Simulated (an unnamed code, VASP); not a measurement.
# Ga27TeN26 (Te_N): VASP beside the unnamed code

Wanted: the spread between two codes on one cell, functional and k mesh. The cell is taken from a series of runs on this material, whose earlier steps may have relaxed, scaled, displaced or heated it; both programs get it as it stands.

Main program and level: unnamed code; plane waves, with VASP 6.6.1 beside it; r2SCAN.

### Step 1. Starting point

The cell holds 54 atoms: 27 Ga, 26 N and 1 Te. Its edges and angles: a = 9.542 Å, b = 9.542 Å, c = 9.542 Å, α = 60.0°, β = 60.0°, γ = 60.0°. It derives from GaN (GaN (F-43m)). Nearest the centre at fractional (0.417, 0.417, 0.417): Te54 at 0.16 Å, Ga17 at 2.30 Å, Ga23 at 2.30 Å, Ga15 at 2.55 Å, Ga14 at 2.56 Å, N35 at 3.24 Å, N46 at 3.24 Å, N43 at 3.25 Å. The cell carries charge −1.

As a file:

```cif
data_structure
_symmetry_space_group_name_H-M 'P 1'
_symmetry_Int_Tables_number 1
_cell_length_a 9.5421
_cell_length_b 9.5421
_cell_length_c 9.5421
_cell_angle_alpha 60.000
_cell_angle_beta 60.000
_cell_angle_gamma 60.000
_cell_volume 614.35
loop_
_atom_site_label
_atom_site_type_symbol
_atom_site_fract_x
_atom_site_fract_y
_atom_site_fract_z
_atom_site_occupancy
Ga1 Ga 0.00016 0.00002 0.99957 1
Ga2 Ga 0.99950 0.99934 0.33389 1
Ga3 Ga 0.00013 0.00000 0.66689 1
Ga4 Ga 0.00550 0.33206 0.99781 1
Ga5 Ga 0.00565 0.33199 0.33117 1
Ga6 Ga 0.99802 0.33495 0.66684 1
Ga7 Ga 0.99968 0.66844 0.99925 1
Ga8 Ga 0.99895 0.66841 0.33283 1
Ga9 Ga 0.99900 0.66840 0.66644 1
Ga10 Ga 0.33215 0.00546 0.99779 1
Ga11 Ga 0.33212 0.00550 0.33119 1
Ga12 Ga 0.33508 0.99788 0.66684 1
Ga13 Ga 0.32941 0.32927 0.00391 1
Ga14 Ga 0.30825 0.30815 0.30554 1
Ga15 Ga 0.30834 0.30821 0.74444 1
Ga16 Ga 0.33478 0.66792 0.99800 1
Ga17 Ga 0.31966 0.71218 0.31741 1
Ga18 Ga 0.33481 0.66793 0.66588 1
Ga19 Ga 0.66858 0.99956 0.99926 1
Ga20 Ga 0.66853 0.99884 0.33283 1
Ga21 Ga 0.66855 0.99884 0.66645 1
Ga22 Ga 0.66804 0.33467 0.99800 1
Ga23 Ga 0.71227 0.31951 0.31745 1
Ga24 Ga 0.66806 0.33469 0.66588 1
Ga25 Ga 0.66758 0.66749 0.99898 1
Ga26 Ga 0.66758 0.66745 0.33261 1
Ga27 Ga 0.66668 0.66656 0.66670 1
N28 N 0.08057 0.08047 0.08653 1
N29 N 0.08054 0.08042 0.41912 1
N30 N 0.08417 0.08405 0.74921 1
N31 N 0.07682 0.42312 0.08332 1
N32 N 0.06866 0.42337 0.42147 1
N33 N 0.06871 0.42335 0.75321 1
N34 N 0.08426 0.75053 0.08263 1
N35 N 0.07693 0.75623 0.41675 1
N36 N 0.08429 0.75052 0.74925 1
N37 N 0.42325 0.07669 0.08334 1
N38 N 0.42348 0.06853 0.42145 1
N39 N 0.42349 0.06855 0.75319 1
N40 N 0.42238 0.42227 0.06863 1
N41 N 0.42241 0.42228 0.75325 1
N42 N 0.41730 0.75713 0.07626 1
N43 N 0.41728 0.75715 0.41595 1
N44 N 0.41692 0.75035 0.74970 1
N45 N 0.75065 0.08415 0.08263 1
N46 N 0.75636 0.07679 0.41675 1
N47 N 0.75066 0.08416 0.74925 1
N48 N 0.75721 0.41720 0.07628 1
N49 N 0.75728 0.41715 0.41595 1
N50 N 0.75048 0.41680 0.74970 1
N51 N 0.75051 0.75038 0.08288 1
N52 N 0.75039 0.75026 0.41624 1
N53 N 0.75041 0.75025 0.74977 1
Te54 Te 0.40480 0.40472 0.42845 1
```

### Step 2. The unnamed code: single point, r2SCAN

The unnamed code runs on its PAW soft_1 files.

With cell and atoms fixed, the geometry can't cause a difference; cores, projectors, grids and the points listed under the comparison can.

The input, input.yaml:

```yaml
crystal:
  checkpoint: "../qm1_M2.relax.run"
  host: checkpoint
total_charge: -1
basis:
  ecutwfc: 500
  xc_grid: 2
hamiltonian:
  xc: r2scan
  pseudopotentials: { kind: paw, paw: { folder: soft_1 } }
kpoints:
  mp_grid: { grid: [2, 2, 2], shift: [0.5, 0.5, 0.5] }
magnetization:
  spin_polarized: true
  initial_magnetization: 2
  spin_locking: { lock_magnetization: hard }
scf:
  occupations: { method: fixed }
  max_iter: 100
output:
  forces: true
  eigenvalues: true
  charged_corrections:
    epsilon: 6.0
    static_epsilon: 10.56
    defect_position: [0.416667, 0.416667, 0.416667]
  eigenstates: { localisation: true }
  populations: true
  efg: {}
checkpoint:
  read: "../qm1_M2.relax.run"
  write: "../qm1_M2.point.run"
  compress: false
  write_wavefunctions: false
  write_every: 100000
```

On the command line:

```bash
dft run input.yaml --threads 4 --pin off --max-ram 15073MiB --backend cpu --events-out ev --progress --plain --runs-dir out
```

Numbers of over 12 decimals in the logs are rounded to 6 here.

The log of the run:

```text
Warning: This run holds its total moment fixed (magnetization.spin_locking.lock_magnetization: hard) and mixes its density by anderson or broyden (scf.mixing.algorithm, typed or taken by auto). Slabs with a fixed moment have converged under broyden above another state at the same moment, at the default mixing steps and at smaller ones, and under scf.lower_state_search: standard, light or off a state that such a mixer [...]
crystal.checkpoint: the structure is that of <dir>, a `relax` run, at its step 9: its result, under r2scan at a charge of -1 e; 54 atoms read, 0 with a starting moment; crystal.structure_sha256 for this input is
Te: output.efg is read without spin–orbit coupling, which moves field gradients at and beside such atoms by some per cent and up to a factor of two; PAW files take it under magnetization.noncollinear and magnetization.spin_orbit
Engine: dft, aarch64-unknown-linux-gnu
Pseudopotentials: kind: paw
Pseudopotential: Ga, paw, valence charge 13, recommended cutoff 500 eV (meta_gga), soft_1/Ga.paw
Pseudopotential: N, paw, valence charge 5, recommended cutoff 500 eV (meta_gga), soft_1/N.paw
Pseudopotential: Te, paw, valence charge 16, recommended cutoff 500 eV (meta_gga), soft_1/Te.paw
Functional definition: r2SCAN
  parameter k0 = 0.174
  parameter k1 = 0.065
  parameter a1 = 4.9479
  exchange = r2scan_x(k0 = k0, k1 = k1, a1 = a1)
  correlation = r2scan_c
Crystal: 54 atoms, lattice volume = 614.353 Å³
Basis set: ecut = 500 eV, 15593 PW (Γ), exchange–correlation on 144×144×144 points (8 copies of the dense FFT grid, shifted against one another)
Bands: 304, of which v1, the nominal top of the filled ones, is band 249 counted from 1 (248 counted from 0)
Symmetry: 1 space group operations
Space group: P1 (ITA 1), of the structure as read, at distance tolerance 8.5e-5 Å
Magnetic group: BNS 1.1 (UNI 1), of the structure as read, at distance tolerance 8.5e-5 Å
k-points: 4 of 8 (time reversal used)
Non-local potential: Ga, projectors of the file, l = 0: 2, l = 1: 2, l = 2: 3, l = 3: 1
Non-local potential: N, projectors of the file, l = 0: 2, l = 1: 2, l = 2: 1
Non-local potential: Te, projectors of the file, l = 0: 2, l = 1: 2, l = 2: 2, l = 3: 1
PAW form: soft (Blöchl's): semilocal exchange-correlation on the pseudo side does not see the compensation charge
PAW frozen core: Ga, regenerated for the run's functional (the file was generated under x = pbe(κ = 0.804, μ = 0.219515), c = pbe(β = 0.066725))
PAW frozen core: N, regenerated for the run's functional (the file was generated under x = pbe(κ = 0.804, μ = 0.219515), c = pbe(β = 0.066725))
PAW frozen core: Te, regenerated for the run's functional (the file was generated under x = pbe(κ = 0.804, μ = 0.219515), c = pbe(β = 0.066725))
PAW one-centre angular grid: Ga, 590 points (default); XC on 160 Gauss nodes
PAW one-centre angular grid: N, 302 points (default); XC on 160 Gauss nodes
PAW one-centre angular grid: Te, 590 points (default); XC on 160 Gauss nodes
Initial density: read from a saved state, or passed on in memory by an earlier SCF of this step, an earlier step, the calling program or the single point that the run made first
Stability of the state it starts from, as read at its close in the collinear treatment: not read, because the mixer in use, unlike msr1, does not test its closes by its own steps (another_mixer); its run was given moments
Starting moments: Σ|m| = 2 μB on 54 of 54 sites; this step starts from the density that it was given
Initial wavefunctions: those read from a saved state, or passed on in memory by an earlier step or the calling program
Functional: x = r2scan, c = r2scan; τ floored in thin density (d = 2e-4 eV/Å³)
SCF iter   1: F=—  HF=-119351.271655 eV  |F-HF|=—  |Δ(HF+E_count)|=         —  Δρ=6.72e-7 (↑6.32e-7 ↓6.72e-7)  dr2=1.00e-8  dr2_τ=4.15e-11  dr2_m=1.85e-11  M=2.000 μB ∫|m|=2.164 μB  β_m=1.20  ethr=6.38e-12  ⟨swp⟩=3.5  Hψ=6002  notcnv=0
preconditioner: auto → Resta (q_TF=auto, 2.634 Å⁻¹)  ε∞=4.6  [insulator: Δε(μ)=0.441 eV  Ē_g=17.511 eV  n_scr=180 (ndim 8)  ℏωp=33.1 eV  f_vac=0.000  ε∞_Penn≈4.6]
spin=Collinear: Resta preconditioning applied to the charge; magnetization (m = ρ↑ − ρ↓) channel mixes plain (no charge-response kernel on spin).
[...]
k-point 2 ↑: bands = [... 245 lower, 9.5417, 10.1472, 10.2879, 12.7274, 13.0738, 14.0072, 14.2553, 14.6019, ... 51 higher]
  k-point 3 ↓: bands = [... 245 lower, 9.5836, 10.2084, 10.3537, 13.5752, 13.8904, 14.2493, 14.5640, 14.7238, ... 51 higher]
--- Löwdin populations: 54 sites ---
  site symbol       q [e]    m [muB]
     0     Ga     12.1824     0.0089
     1      N      5.8215     0.0545
     2     Ga     12.1999     0.0170
     3      N      5.8216     0.0551
     4     Ga     12.1825     0.0094
     5      N      5.8165     0.0028
     6     Ga     12.2130     0.0401
     7      N      5.8213     0.0963
     8     Ga     12.2138     0.0408
     9      N      5.8353     0.0888
    10     Ga     12.1800     0.0182
    11      N      5.8354     0.0878
    12     Ga     12.1791     0.0136
    13      N      5.8178     0.0065
    14     Ga     12.1740     0.0136
    15      N      5.8243     0.0116
    16     Ga     12.1742     0.0142
    17      N      5.8178     0.0061
    18     Ga     12.2132     0.0403
    19      N      5.8213     0.0964
    20     Ga     12.2137     0.0407
    21      N      5.8353     0.0887
    22     Ga     12.1800     0.0182
    23      N      5.8354     0.0879
[...]
46     Ga     12.1744     0.0159
    47      N      5.8203     0.0187
    48     Ga     12.1666     0.0045
    49      N      5.8188     0.0114
    50     Ga     12.1667     0.0049
    51      N      5.8180     0.0136
    52     Ga     12.1706     0.0025
    53      N      5.8181     0.0135
  spilling = 0.001885 (of n_electrons = 498.000000)
```

The job ended after 2.2 min (4 threads of Arm Neoverse V1, shared host; peak memory 4.9 GiB).

### Step 3. VASP: single point, r2SCAN

The same cell, functional and mesh now go to VASP, with its own data sets.

Lines of VASP's logs that name or quote its potential files are left out.

The input, INCAR:

```
SYSTEM = Ga27TeN26
PREC = Accurate
ENCUT = 580
EDIFF = 1E-06
NELM = 200
ISMEAR = 0
SIGMA = 0.01
LREAL = Auto
ALGO = Normal
METAGGA = R2SCAN
LASPH = .TRUE.
NELECT = 488
NBANDS = 283
ISPIN = 2
MAGMOM = 0 0 0 0.01 0.01 0 0 0 0 0.01 0.01 0 0.01 0.05 0.05 0 0 0 0 0 0 0 0 0 0 0 -0 0.04 0.04 0 0.08 0.07 0.07 0.01 0.01 0 0.08 0.07 0.07 0.06 0.06 0.01 0.01 0.02 0.01 0.01 0 0.01 0.01 0.02 0.01 0.01 0.01 -0
LORBIT = 11
LWAVE = .FALSE.
LCHARG = .FALSE.
ISIF = 2
ISYM = 0
NUPDOWN = 2
GGA_COMPAT = .FALSE.
LMIXTAU = .TRUE.
```

The input, POSCAR:

```
Ga27TeN26
1.0
    0.0000000000      6.7472908298      6.7472908298
    6.7472908298      0.0000000000      6.7472908298
    6.7472908298      6.7472908298      0.0000000000
Ga N Te
27 26 1
Direct
    0.0001562155      0.0000221204      0.9995729331
    0.9995041860      0.9993440553      0.3338914786
    0.0001316841      0.9999982900      0.6668933285
    0.0055015094      0.3320645353      0.9978119248
    0.0056457846      0.3319934426      0.3311731183
    0.9980240670      0.3349546615      0.6668392322
    0.9996845944      0.6684403448      0.9992545112
    0.9989539745      0.6684112085      0.3328319272
    0.9989958796      0.6684005496      0.6664396487
    0.3321532899      0.0054609473      0.9977936636
    0.3321153945      0.0054973608      0.3311905197
    0.3350849779      0.9978848939      0.6668365796
    0.3294090079      0.3292732270      0.0039081531
    0.3082546735      0.3081541114      0.3055413487
    0.3083446811      0.3082087082      0.7444449045
    0.3347789780      0.6679248480      0.9980036121
    0.3196592365      0.7121759690      0.3174054914
    0.3348136795      0.6679266438      0.6658820820
    0.6685779543      0.9995590494      0.9992551042
    0.6685302409      0.9988353621      0.3328295681
    0.6685460956      0.9988365443      0.6664457671
    0.6680381873      0.3346662881      0.9980019056
    0.7122691758      0.3195147390      0.3174517320
    0.6680628119      0.3346888646      0.6658807818
    0.6675838307      0.6674851761      0.9989794794
    0.6675815078      0.6674513191      0.3326123652
    0.6666847329      0.6665633654      0.6667009910
    0.0805672185      0.0804736913      0.0865280452
    0.0805395513      0.0804185812      0.4191159298
    0.0841657224      0.0840454295      0.7492060182
    0.0768198541      0.4231174194      0.0833209929
    0.0686555474      0.4233703468      0.4214689067
    0.0687088631      0.4233450406      0.7532053583
    0.0842639611      0.7505313116      0.0826261341
    0.0769256357      0.7562258984      0.4167510599
    0.0842902782      0.7505230448      0.7492490821
    0.4232490098      0.0766927886      0.0833386200
    0.4234809025      0.0685276799      0.4214547436
    0.4234943353      0.0685542775      0.7531872705
    0.4223761036      0.4222721931      0.0686313997
    0.4224080020      0.4222752769      0.7532468909
    0.4172990902      0.7571339246      0.0762586076
    0.4172817534      0.7571480499      0.4159502000
    0.4169179056      0.7503513668      0.7496950136
    0.7506524845      0.0841483157      0.0826259397
    0.7563620848      0.0767867553      0.4167526036
    0.7506559950      0.0841595036      0.7492453065
    0.7572079649      0.4171985603      0.0762830210
    0.7572766320      0.4171547350      0.4159502718
    0.7504800916      0.4167956199      0.7497036586
    0.7505085918      0.7503838161      0.0828764931
    0.7503855301      0.7502582943      0.4162362937
    0.7504102466      0.7502544987      0.7497705112
    0.4048037563      0.4047246477      0.4284511009
```

The input, KPOINTS:

```
Points of the shifted mesh
8
Reciprocal
 0.2500000000  0.2500000000  0.2500000000 1
 0.2500000000  0.2500000000  0.7500000000 1
 0.2500000000  0.7500000000  0.2500000000 1
 0.2500000000  0.7500000000  0.7500000000 1
 0.7500000000  0.2500000000  0.2500000000 1
 0.7500000000  0.2500000000  0.7500000000 1
 0.7500000000  0.7500000000  0.2500000000 1
 0.7500000000  0.7500000000  0.7500000000 1
```

Potentials, in the order of the species: Ga_d, N and Te (PBE family, release 64).

On the command line:

```bash
export OMP_NUM_THREADS=3
mpirun -np 1 vasp_std
```

The log of the run:

```text
[banner, memory and clock lines left out]
running    1 mpi-ranks, on    1 nodes
[...]
Offloading initialized ...    1 GPUs detected
[...]
|                                                                             |
|               ----> ADVICE to this user running VASP <----                  |
|                                                                             |
|     You enforced a specific xc type in the INCAR file but a different       |
|     [... a line on the potential file left out ...]
|     I HOPE YOU KNOW WHAT YOU ARE DOING!                                     |
|                                                                             |

 LDA part: xc-table for (None), standard interpolation
 POSCAR, INCAR and KPOINTS ok, starting setup
[...]
entering main loop
       N       E                     dE             d eps       ncg     rms          rms(c)
DAV:   1     0.976416768068E+04    0.97642E+04   -0.18810E+05  9264   0.354E+03
DAV:   2     0.198328565847E+04   -0.77809E+04   -0.74217E+04  9056   0.103E+03
DAV:   3    -0.320462628396E+03   -0.23037E+04   -0.21777E+04 10536   0.357E+02
DAV:   4    -0.673399498012E+03   -0.35294E+03   -0.34068E+03  9752   0.137E+02
DAV:   5    -0.723101155709E+03   -0.49702E+02   -0.49065E+02 15272   0.498E+01BRMIX: very serious problems
 the old and the new charge density differ
 old charge density:   487.00000 new  488.00000
    0.387E+01
DAV:   6    -0.585880504981E+03    0.13722E+03   -0.16016E+02 14016   0.627E+01    0.143E+01
DAV:   7    -0.590497420450E+03   -0.46169E+01   -0.49264E+01 10320   0.168E+01    0.106E+01
DAV:   8    -0.590766666290E+03   -0.26925E+00   -0.41136E+00 10944   0.188E+01    0.516E+00
DAV:   9    -0.590892033500E+03   -0.12537E+00   -0.12988E+00 11416   0.125E+01    0.156E+00
[...]
DAV:  23    -0.590921995553E+03    0.32830E-04   -0.68124E-05 11840   0.223E-01    0.298E-02
DAV:  24    -0.590921990597E+03    0.49555E-05   -0.28310E-05 13304   0.953E-02    0.132E-02
DAV:  25    -0.590921990783E+03   -0.18576E-06   -0.65667E-06  8848   0.220E-02
   1 F= -.59092199E+03 E0= -.59092199E+03  d E =-.413326E-17  mag=     2.0000
```

Hardware: 1 × NVIDIA H100 80GB HBM3 (shared with other runs) with 1 MPI rank × 3 threads of AMD EPYC 7R13 (Zen 3), shared host.

OUTCAR, selected parts (step 3):

```text
  FREE ENERGIE OF THE ION-ELECTRON SYSTEM (eV)
  ---------------------------------------------------
  free  energy   TOTEN  =      -590.9219907830 eV

  energy  without entropy=     -590.9219907830  energy(sigma->0) =     -590.92199078

 magnetization (x)
# of ion       s       p       d       tot
------------------------------------------
    1        0.002   0.003   0.001   0.006
    2        0.003   0.008   0.002   0.013
    3        0.002   0.003   0.001   0.006
    4        0.001   0.007   0.013   0.021
    5        0.001   0.008   0.013   0.022
    6        0.003   0.007   0.003   0.014
    7        0.003   0.005   0.002   0.011
    8        0.003   0.005   0.002   0.010
    9        0.003   0.005   0.002   0.010
   10        0.001   0.007   0.013   0.021
   11        0.001   0.008   0.013   0.022
   12        0.003   0.007   0.003   0.014
   13        0.000   0.012   0.023   0.035
[...]
--------------------------------------------------
tot          0.364   0.801   0.163   1.328

[... 1 further part left out ...]
```

The run ends at a pressure of 13.04 GPa, with forces up to 0.037 eV/Å.

### Step 4. Side by side

Known differences besides the potentials themselves: VASP starts from the moments at which the unnamed code ended; VASP keeps PBE cores, the unnamed code makes them for the functional; fixed occupations in the unnamed code, narrow Gaussian smearing in VASP; the cutoff is 500 eV in the unnamed code and 580 eV in VASP (PREC = Accurate, projectors in real space); site moments are counted in spheres of each program's own size. Total energies have different zeros and are not compared.

Both answers:

```csv
quantity,unnamed code,VASP,difference
"total moment, fixed by the input (μB)",2.00,2.00,0.00
moment on Ga14 (μB),0.05,0.16,-0.11
moment on Ga15 (μB),0.05,0.16,-0.11
moment on N31 (μB),0.08,0.07,0.00
moment on N37 (μB),0.08,0.07,0.00
moment on N38 (μB),0.07,0.07,0.00
moment on N39 (μB),0.07,0.07,0.00
moment on N32 (μB),0.07,0.07,0.00
moment on N33 (μB),0.07,0.07,0.00
```

The largest component of a force difference here is 25 meV/Å. The cell carries a charge of -1 e against a uniform background, so its pressure also hangs on how the neutralising background is counted, and in a defect's cell a gap may be the spacing between its levels. The two runs ended with unlike total or site moments, perhaps in different magnetic states; the other differences may follow from that, so they don't measure the programs' precision.

### Step 5. Outcome

```json
{
  "difference in moment on Ga14 (single point, r2SCAN)": "-0.11 μB"
}
```

In words: The difference in moment on Ga14 is -0.11 μB (single point, r2SCAN). The data sets hold unlike numbers of valence electrons (498 in the unnamed code and 488 in VASP), so part of the differences may come from the potentials. The runs of the single point, r2SCAN pair ended with unlike moments, so it says little about numerical agreement. What causes the difference of the single point, r2SCAN pair stays open here. How closely two codes agree says nothing of how well the functional describes the real material.

[Lines on the potential files, build, host, timing and source positions are cut from VASP's logs without a mark.]

[Logs are printed without paths, hosts, clocks, repeated set-up lines and the standing remarks that a program may print on its own settings, such as how far it seeks lower states.]

[Hosts, paths, dates, database ids (printed as entryN), source tags and the programs' standing remarks are cut or masked in the printed files.]

[VASP runs that did not converge can be left out without a line of their own.]
